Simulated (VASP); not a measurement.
Runs of VASP 6.6.1 on CrO2. The structure is cubic, space group Fm-3m (No. 225). Conventional cell: a = 4.674 Å, b = 4.674 Å, c = 4.674 Å, α = 90.00°, β = 90.00°, γ = 90.00°. Cr (site symmetry m-3m) has 8 O at 2.02 Å as nearest neighbours. O (site symmetry -43m) is surrounded by 4 Cr at 2.02 Å. Measurements of this composition are mostly on another form, of space group No. 136.

| spin | U | fixed moment (μB) | gap on the mesh (eV) | pressure (GPa) | moment (μB) |
| --- | --- | --- | --- | --- | --- |
| off | Cr d U = 5 eV | - | none | -4.7 | - |
| collinear, random start | Cr d U = 5 eV | - | 0.41 | 7.3 | 2.00 |
| collinear, random start | Cr d U = 8 eV | - | 0.05 | 15.8 | 2.00 |
| collinear, ferromagnetic start | Cr d U = 8 eV | - | 0.05 | (b) | 2.00 |
| collinear, zero start | Cr d U = 8 eV | - | none | (a) | 0.00 |
| collinear, ferromagnetic start | Cr d U = 8 eV | 1 | - | 21.9 | 1.00 |
| collinear, ferromagnetic start | Cr d U = 5 eV | - | 0.41 | 7.3 | 2.00 |
| off | Cr d U = 8 eV | - | none | 6.1 | - |
| collinear, ferromagnetic start | Cr d U = 5 eV | 4 | - | 38.8 | 4.00 |
| collinear, zero start | Cr d U = 5 eV | - | none | -4.5 | 0.00 |

Alike in all rows: task single point; level PBEsol+U; potentials or basis VASP PAW PBE potentials, release 64 (Cr_pv, O); cell as given; k mesh 7 × 7 × 7; cutoff (eV) 520; smearing gaussian 0.05 eV.

Task: Fill in the values left out.

Result: (a) 6.2; (b) 15.9.

Caveats: the PAW data sets were made with another functional, which shifts forces and pressure a little; a cell with one magnetic atom can't hold antiferromagnetic order, which such compounds often take (some runs); an odd mesh through Γ misses points on the zone boundary, where band edges often lie (some runs); U without spin polarisation on a metal has little footing (some runs); the total moment is fixed, so each spin has its own Fermi level (some runs); the moment is held away from its start (some runs); the pressure on the cell as given is tens of GPa (some runs).

A gap of «none» marks a metal or a gap under the smearing width.

Timing: 10 timed runs behind this (PBEsol+U single point; inputs of 3 atoms) took 15 to 42 s of wall time each (median 29 s), on one MPI rank of Intel Xeon Platinum 8488C (Sapphire Rapids). Launch command: `mpirun -np 1 vasp_std > vasp.out`. The hosts were shared, so the times are rough.
